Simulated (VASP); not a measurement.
# Si8H in VASP: work function with PBE

Aim: the work function of Si8H with PBE.

Program: VASP 6.6.1. These are calculated values, not measurements. Logs are shortened: lines on timing, memory, paths and dates and some standing lists are left out, and cuts for length are marked.

## (1) The slab as given

The cell holds a slab with vacuum, 27 atoms: a = 6.698 Å, b = 6.698 Å, c = 34.230 Å, α = 90.00°, β = 90.00°, γ = 120.00°.

The cell was built by a generator and needn't be a form met in nature.

## (2) Work function, PBE

INCAR reads:

```
PREC     = Accurate       # precision mode
ENCUT    = 520            # plane-wave cutoff, eV
EDIFF    = 1E-6           # SCF threshold, eV
ISMEAR   = 0              # smearing method
SIGMA    = 0.05           # smearing width, eV
LREAL    = F              # projectors in reciprocal space
LASPH    = T              # aspherical terms in the spheres
NELM     = 80             # most SCF steps
ALGO     = Normal         # electronic algorithm
ISIF     = 2              # what is computed and relaxed
LWAVE    = F              # write WAVECAR
LCHARG   = T              # write CHGCAR
LDIPOL   = T            
IDIPOL   = 3            
DIPOL    = 0.5 0.5 0.500
GGA      = PE             # functional
LVHAR    = T            
LVACPOTAV= T            
KPAR     = 8
```

KPOINTS reads:

```
Automatic mesh
0
Gamma
  6 6 1
```

POSCAR reads:

```
Si8H
1.0
    0.0000000000      6.6976643000      0.0000000000
   -5.8003473900     -3.3488322000      0.0000000000
    0.0000000000      0.0000000000     34.2299075800
Si H
24 3
Direct
    0.6666670000      0.3333330000      0.3720241700
    0.3333330000      0.6666670000      0.3720241700
    0.0000000000      0.0000000000      0.3720241700
    0.3333330000      0.3333330000      0.3950838500
    0.0000000000      0.6666670000      0.3950838500
    0.6666670000      0.0000000000      0.3950838500
    0.6666670000      0.0000000000      0.4642629100
    0.3333330000      0.3333330000      0.4642629100
    0.0000000000      0.6666670000      0.4642629100
    0.3333330000      0.0000000000      0.4873226000
    0.0000000000      0.3333330000      0.4873226000
    0.6666670000      0.6666670000      0.4873226000
    0.6666670000      0.6666670000      0.5565016600
    0.3333330000      0.0000000000      0.5565016600
    0.0000000000      0.3333330000      0.5565016600
    0.3333330000      0.6666670000      0.5795613500
    0.0000000000      0.0000000000      0.5795613500
    0.6666670000      0.3333330000      0.5795613500
    0.6666670000      0.3333330000      0.6487374700
    0.3333330000      0.6666670000      0.6487374700
    0.0000000000      0.0000000000      0.6487374700
    0.3333330000      0.3333330000      0.6717971600
    0.0000000000      0.6666670000      0.6717971600
    0.6666670000      0.0000000000      0.6717971600
    0.6666670000      0.3333330000      0.3282028400
    0.3333330000      0.6666670000      0.3282028400
    0.0000000000      0.0000000000      0.3282028400
```

Potentials or basis: VASP PAW PBE potentials, release 64 (Si, H).

On the command line:

```bash
$ cat potpaw_PBE.64/Si/POTCAR potpaw_PBE.64/H/POTCAR > POTCAR
$ mpirun -np 8 vasp_std > vasp.out
```

OUTCAR:

```text
PREC = Accurate
   ENCUT = 520
   EDIFF = 1E-6
   ISMEAR = 0
   LREAL = F
   LASPH = T
   NELM = 80
   ISIF = 2
   GGA = PE

 ion  position               nearest neighbor table
   1  0.667  0.333  0.372-  25 1.50   6 2.37   5 2.37   4 2.37
   2  0.333  0.667  0.372-  26 1.50   5 2.37   6 2.37   4 2.37
   3  0.000  0.000  0.372-  27 1.50   4 2.37   5 2.37   6 2.37
   4  0.333  0.333  0.395-   3 2.37   2 2.37   1 2.37   8 2.37
   5  0.000  0.667  0.395-   3 2.37   2 2.37   1 2.37   9 2.37
   6  0.667  0.000  0.395-   1 2.37   3 2.37   2 2.37   7 2.37
[... 13 lines left out ...]
  20  0.333  0.667  0.649-  16 2.37  23 2.37  24 2.37  22 2.37
  21  0.000  0.000  0.649-  17 2.37  22 2.37  23 2.37  24 2.37
  22  0.333  0.333  0.672-  21 2.37  20 2.37  19 2.37
  23  0.000  0.667  0.672-  21 2.37  20 2.37  19 2.37
  24  0.667  0.000  0.672-  19 2.37  21 2.37  20 2.37
  25  0.667  0.333  0.328-   1 1.50
  26  0.333  0.667  0.328-   2 1.50
  27  0.000  0.000  0.328-   3 1.50

  LATTYP: Found a hexagonal cell.
 ALAT       =     6.6976643000
 C/A-ratio  =     5.1107230889

  Lattice vectors:

 A1 = (   0.0000000000,   6.6976643000,   0.0000000000)
 A2 = (  -5.8003473900,  -3.3488322000,   0.0000000000)
 A3 = (   0.0000000000,   0.0000000000,  34.2299075800)

Analysis of symmetry for initial positions (statically):
=====================================================================
 Subroutine PRICEL returns following result:

  LATTYP: Found a hexagonal cell.
 ALAT       =     3.8668943986
 C/A-ratio  =     8.8520409537

  Lattice vectors:

 A1 = (   1.9334529969,  -3.3488254357,   0.0000000000)
 A2 = (   1.9334471966,   3.3488288178,   0.0000000000)
 A3 = (   0.0000000000,   0.0000000000,  34.2299075800)

   3 primitive cells build up your supercell.

 Routine SETGRP: Setting up the symmetry group for a
 hexagonal supercell.

 Subroutine GETGRP returns: Found  6 space group operations
 (whereof  6 operations were pure point group operations)
 out of a pool of 24 trial point group operations.

The static configuration has the point symmetry C_3v.

Analysis of symmetry for dynamics (positions and initial velocities):
=====================================================================
 Subroutine PRICEL returns following result:

  LATTYP: Found a hexagonal cell.
 ALAT       =     3.8668943986
 C/A-ratio  =     8.8520409537

  Lattice vectors:

 A1 = (   1.9334529969,  -3.3488254357,   0.0000000000)
 A2 = (   1.9334471966,   3.3488288178,   0.0000000000)
 A3 = (   0.0000000000,   0.0000000000,  34.2299075800)

   3 primitive cells build up your supercell.

 Routine SETGRP: Setting up the symmetry group for a
 hexagonal supercell.

 Subroutine GETGRP returns: Found  6 space group operations
 (whereof  6 operations were pure point group operations)
 out of a pool of 24 trial point group operations.

The dynamic configuration has the point symmetry C_3v.

 Subroutine INISYM returns: Found  6 space group operations
 (whereof  6 operations are pure point group operations),
 and found     3 'primitive' translations

----------------------------------------------------------------------------------------

                                     Primitive cell

  volume of cell :     443.2629

  direct lattice vectors                    reciprocal lattice vectors
     1.933452997 -3.348825436  0.000000000     0.258605202 -0.149305781  0.000000000
     1.933447197  3.348828818  0.000000000     0.258604941  0.149306229  0.000000000
     0.000000000  0.000000000 34.229907580     0.000000000  0.000000000  0.029214219

  length of vectors
     3.866894399  3.866894427 34.229907580     0.298611565  0.298611563  0.029214219

  position of ions in fractional coordinates (direct lattice)
     0.000000000  0.000003000  0.372024170
     0.333333000  0.666669000  0.395083850
     0.333333000  0.666669000  0.464262910
     0.666667000  0.333334000  0.487322600
     0.666667000  0.333334000  0.556501660
     0.000000000  0.000003000  0.579561350
     0.000000000  0.000003000  0.648737470
     0.333333000  0.666669000  0.671797160
     0.000000000  0.000003000  0.328202840

  ion indices of the primitive-cell ions
   primitive index   ion index
                 1           1
                 2           6
                 3           7
                 4          11
                 5          15
                 6          18
                 7          19
                 8          24
                 9          25

----------------------------------------------------------------------------------------

 KPOINTS: Automatic mesh

Automatic generation of k-mesh.
 Grid dimensions read from file:
 generate k-points for:    6    6    1

 Generating k-lattice:

  Cartesian coordinates                     Fractional coordinates (reciprocal lattice)
    -0.014366956  0.024884297  0.000000000     0.166666667  0.000000000  0.000000000
    -0.028733911  0.000000000  0.000000000     0.000000000  0.166666667  0.000000000
     0.000000000  0.000000000  0.029214219     0.000000000  0.000000000  1.000000000

  Length of vectors
     0.028733911  0.028733911  0.029214219

  Shift w.r.t. Gamma in fractional coordinates (k-lattice)
     0.000000000  0.000000000  0.000000000

 Subroutine IBZKPT returns following result:
 ===========================================

 Found      7 irreducible k-points:

 Following reciprocal coordinates:
            Coordinates               Weight
  0.000000  0.000000  0.000000      1.000000
  0.166667 -0.000000  0.000000      6.000000
  0.333333  0.000000  0.000000      6.000000
  0.500000 -0.000000  0.000000      3.000000
  0.166667  0.166667  0.000000      6.000000
  0.333333  0.166667  0.000000     12.000000
  0.333333  0.333333  0.000000      2.000000
   k-points           NKPTS =      7   k-points in BZ     NKDIM =      7   number of bands    NBANDS=     63
   number of dos      NEDOS =    301   number of ions     NIONS =     27
   total plane-waves  NPLWV = 640000
   dimension x,y,z NGX =    50 NGY =   50 NGZ =  256
   dimension x,y,z NGXF=   100 NGYF=  100 NGZF=  512
   ions per type =              24   3
   NGX,Y,Z   is equivalent  to a cutoff of  12.41, 12.41, 12.43 a.u.
   NGXF,Y,Z  is equivalent  to a cutoff of  24.82, 24.82, 24.87 a.u.
 SYSTEM =  unknown system
   PREC   = accura    normal or accurate (medium, high low for compatibility)
   ISTART =      0    job   : 0-new  1-cont  2-samecut
   ICHARG =      2    charge: 1-file 2-atom 10-const
   ISPIN  =      1    spin polarized calculation?
   LNONCOLLINEAR =      F non collinear calculations
   LSORBIT =      F    spin-orbit coupling
   LASPH  =      T    aspherical Exc in radial PAW
   ENCUT  =  520.0 eV  38.22 Ry    6.18 a.u.  12.45 12.45 63.64*2*pi/ulx,y,z
   NELM   =     80;   NELMIN=  2; NELMDL= -5     # of ELM steps
   EDIFF  = 0.1E-05   stopping-criterion for ELM
   LREAL  =      F    real-space projection
   EDIFFG = 0.1E-04   stopping-criterion for IOM
   NSW    =      0    number of steps for IOM
   IBRION =     -1    ionic relax: 0-MD 1-quasi-New 2-CG
   NFREE  =      0    steps in history (QN), initial steepest desc. (CG)
   ISIF   =      2    stress and relaxation
   ISYM   =      2    0-nonsym 1-usesym 2-fastsym
   POTIM  = 0.5000    time-step for ionic-motion
   TEBEG  =    0.0;   TEEND  =   0.0 temperature during run
   PSTRESS=    0.0 pullay stress
   NELECT =      99.0000    total number of electrons
   NUPDOWN=      -1.0000    fix difference up-down
   EMIN   =  10.00;   EMAX   =-10.00  energy-range for DOS
   EFERMI =   0.00;   METHOD = LEGACY
   ISMEAR =     0;   SIGMA  =   0.05  broadening in eV -4-tet -1-fermi 0-gaus
   EFERMI_NEDOS =   21; number of points for ismear=-14 and -15
   IALGO  =     38    algorithm
   IMIX   =      4    mixing-type and parameters
     AMIX     =   0.40;   BMIX     =  1.00
     AMIX_MAG =   1.60;   BMIX_MAG =  1.00
  volume/ion in A,a.u.               =      49.25       332.37
  Fermi-wavevector in a.u.,A,eV,Ry     =   0.688693  1.301441  6.453212  0.474298
  Thomas-Fermi vector in A             =   1.769566
   LORBIT       =      0    0 simple, 1 ext, 2 COOP (PROOUT), +10 PAW based schemes
   GGA     = PE    functional components
   LHFCALC =     F    Hartree Fock is set to
   AEXX    =    0.0000 exact exchange contribution
   IVDW    =     0    specifies the selected vdW correction
   LEPSILON=     F    determine dielectric tensor
   LRPA    =     F    only Hartree local field effects (RPA)
 non-spin polarized calculation
 Gauss-broadening in eV      SIGMA  =   0.05
  energy-cutoff  :      520.00
  volume of cell :     1329.79
 maximum number of plane-waves:     35889
 NGX is ok and might be reduce to    50
   NGX = 25   NGY = 25   NGZ =127

 dipolmoment           0.000000      0.000000     -0.138916 electrons x Angstroem

 number of electron      98.9999998 magnetization

 dipolmoment           0.000000      0.000000      0.069848 electrons x Angstroem

 Free energy of the ion-electron system (eV)
  ---------------------------------------------------
  ext. energy  EPLUGINS =         0.00000000
  ---------------------------------------------------
  free energy    TOTEN  =      -136.08239282 eV

  energy without entropy =     -136.07036548  energy(sigma->0) =     -136.07637915

 E-fermi :  -0.7146     XC(G=0):  -3.9481

 val. band max:       -0.7625854779   @ k =   0.1667   0.1667   0.0000
 cond. band min:      -0.6775452656   @ k =   0.3333   0.0000   0.0000
 fundamental gap:      0.0850402123
 Fermi energy:        -0.7146325218

 k-point     1 :       0.0000    0.0000    0.0000
  band No.  band energies     occupation
      1     -12.5688      2.00000
      2     -12.0384      2.00000
      3     -11.3401      2.00000
      4     -10.6267      2.00000
      5      -9.5447      2.00000
      6      -9.5447      2.00000
[... 53 lines left out ...]
     60       1.6897      0.00000
     61       1.9439      0.00000

 k-point     2 :       0.1667   -0.0000    0.0000
  band No.  band energies     occupation
      1     -12.4634      2.00000
      2     -11.9341      2.00000
      3     -11.2367      2.00000
      4     -10.5214      2.00000
      5     -10.1984      2.00000
      6      -9.9670      2.00000
[... 53 lines left out ...]
     60       1.9220      0.00000
     61       1.9580      0.00000

 k-point     3 :       0.3333    0.0000    0.0000
  band No.  band energies     occupation
      1     -12.1506      2.00000
      2     -11.6255      2.00000
      3     -10.9695      2.00000
      4     -10.9312      2.00000
      5     -10.4795      2.00000
      6     -10.2661      2.00000
[... 245 lines left out ...]
     60       1.5760      0.00000
     61       1.6879      0.00000

 k-point     7 :       0.3333    0.3333    0.0000
  band No.  band energies     occupation
      1     -11.3545      2.00000
      2     -11.3545      2.00000
      3     -11.3545      2.00000
      4     -10.8502      2.00000
      5     -10.8501      2.00000
      6     -10.8501      2.00000
[... 53 lines left out ...]
     60       1.2852      0.00000
     61       1.4450      0.00000
 [bands above 61 left out]

------------------------ aborting loop because EDIFF is reached ----------------------------------------

  FORCE on cell =-STRESS in cart. coord.  units (eV):
  Direction    XX          YY          ZZ          XY          YZ          ZX
  --------------------------------------------------------------------------------------
  -------------------------------------------------------------------------------------
  Total       -0.9011455     -0.9011455     -2.4244491     -0.0000000     -0.0000000      0.0000000
  in kB       -1.0857314     -1.0857314     -2.9210604     -0.0000000     -0.0000000      0.0000000
  external PRESSURE =      -1.6975078 kB  Pullay stress =       0.0000000 kB

 VOLUME and BASIS-vectors are now :
 -----------------------------------------------------------------------------
  energy-cutoff  :      520.00
  volume of cell :     1329.79
      direct lattice vectors                 reciprocal lattice vectors
     0.000000000  6.697664300  0.000000000    -0.086201735  0.149305781  0.000000000
    -5.800347390 -3.348832200  0.000000000    -0.172403467  0.000000000  0.000000000
     0.000000000  0.000000000 34.229907580     0.000000000  0.000000000  0.029214219

 POSITION                                       TOTAL-FORCE (eV/Angst)
 -----------------------------------------------------------------------------------
     -1.93345      3.34884     12.73435        -0.000000     -0.000000      0.273798
     -3.86690     -0.00000     12.73435        -0.000000      0.000000      0.273798
      0.00000      0.00000     12.73435         0.000000     -0.000000      0.273798
     -1.93345      1.11628     13.52368         0.000000     -0.000000     -0.172029
     -3.86690     -2.23256     13.52368        -0.000000      0.000000     -0.172029
      0.00000      4.46511     13.52368         0.000000      0.000000     -0.172029
[... 19 lines left out ...]
     -3.86690     -0.00000     11.23435        -0.000000     -0.000000     -0.051766
      0.00000      0.00000     11.23435         0.000000      0.000000     -0.051766
 -----------------------------------------------------------------------------------
    total drift:                               -0.000000      0.000000      0.000507

  FREE ENERGIE OF THE ION-ELECTRON SYSTEM (eV)
  ---------------------------------------------------
  free  energy   TOTEN  =      -136.0823928245 eV

  energy  without entropy=     -136.0703654760  energy(sigma->0) =     -136.07637915

 vacuum level on the upper side and lower side of the slab         3.995         3.670
```

Wall time 7.6 min (8 MPI ranks of Intel Xeon Platinum 8259CL at 2.50GHz (Skylake/Cascade Lake), shared host); peak memory 1.3 GiB.

Results:

- Free energy: -136.0824 eV
- Largest force: 0.782 eV/Å
- Band gap on the k mesh: none (metal or under the smearing width)
- Work function of the upper face: 4.71 eV
- Work function of the lower face: 4.38 eV

Forces on the atoms (eV/Å):
```
Si   0.000  0.000  0.274
Si   0.000  0.000  0.274
Si   0.000  0.000  0.274
Si   0.000  0.000 -0.172
Si   0.000  0.000 -0.172
Si   0.000  0.000 -0.172
Si   0.000  0.000 -0.041
Si   0.000  0.000 -0.041
Si   0.000  0.000 -0.041
Si   0.000  0.000 -0.055
Si   0.000  0.000 -0.055
Si   0.000  0.000 -0.055
Si   0.000  0.000  0.159
Si   0.000  0.000  0.159
Si   0.000  0.000  0.159
Si   0.000  0.000 -0.127
Si   0.000  0.000 -0.127
Si   0.000  0.000 -0.127
Si   0.000  0.000  0.782
Si   0.000  0.000  0.782
Si   0.000  0.000  0.782
Si   0.000  0.000 -0.768
Si   0.000  0.000 -0.768
Si   0.000  0.000 -0.768
H    0.000  0.000 -0.052
H    0.000  0.000 -0.052
H    0.000  0.000 -0.052
```
